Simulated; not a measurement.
A free-standing layer: TePd (FeSe-type layer)

A guessed layer is relaxed in its plane on PAW files, symmetry kept. The start:

```xyz
4
Lattice="4.3766 0.0000 0.0000 0.0000 4.3766 0.0000 0.0000 0.0000 22.0000" Properties=species:S:1:pos:R:3 pbc="T T T"
Pd    0.0000    0.0000   11.0000
Pd    2.1883    2.1883   11.0000
Te    0.0000    2.1883   12.6620
Te    2.1883    0.0000    9.3380
```

Computed with an electronic-structure code; functional PBE, scalar-relativistic. Settings: a Γ-centred 8×8×1 k mesh, Fermi–Dirac smearing of 0.05 eV, no spin polarisation. Methods: LAPW: all electrons, basis error target 1 meV/atom; PAW: frozen-core files, cutoff 420 eV.

The relaxation takes a 8×8×1 mesh and no images along the normal. Single points take 16 Å of vacuum and a dipole correction. Whether the layer is stable against distortions or other structures wasn't tested.

Spin–orbit coupling is left out, which matters for the heavy atoms.

(1) What geometry does it relax to?

(2) What are its gap and its levels against the vacuum?

(3) How does its energy compare with the elements (Pd fcc, Te trigonal Te)?

## Answers

(1) a = 4.438 Å, 2.902 Å between the outer atoms, shortest distance 2.651 Å. The cell:
```yaml
crystal:
  lattice:
    - [4.43764, 0.00000, 0.00000]
    - [0.00000, 4.43764, 0.00000]
    - [0.00000, 0.00000, 18.90150]
  atoms:
    - { symbol: Pd, position: [0.00000, 0.00000, 0.50000] }
    - { symbol: Pd, position: [0.50000, 0.50000, 0.50000] }
    - { symbol: Te, position: [0.00000, 0.50000, 0.57675] }
    - { symbol: Te, position: [0.50000, 0.00000, 0.42325] }
```

(2) LAPW: no gap, work function 4.30 eV. PAW: no gap, work function 4.30 eV.

(3) It lies at -0.136 eV/atom by LAPW and -0.138 eV/atom by PAW. PBE lacks dispersion, which leaves layered or molecular solids underbound, be they references or the compound itself.

Timing: 3 timed runs behind this (inputs of 4 atoms) needed 56 s to 8.1 min of wall time each, on 2 threads of Arm Neoverse N1. Launch command: `dft run input.yaml --threads 2 --pin off --max-ram 5120MiB --backend cpu --events-out ev --progress --plain --runs-dir out`. The hosts were shared, so the times are rough. The program was a development build.
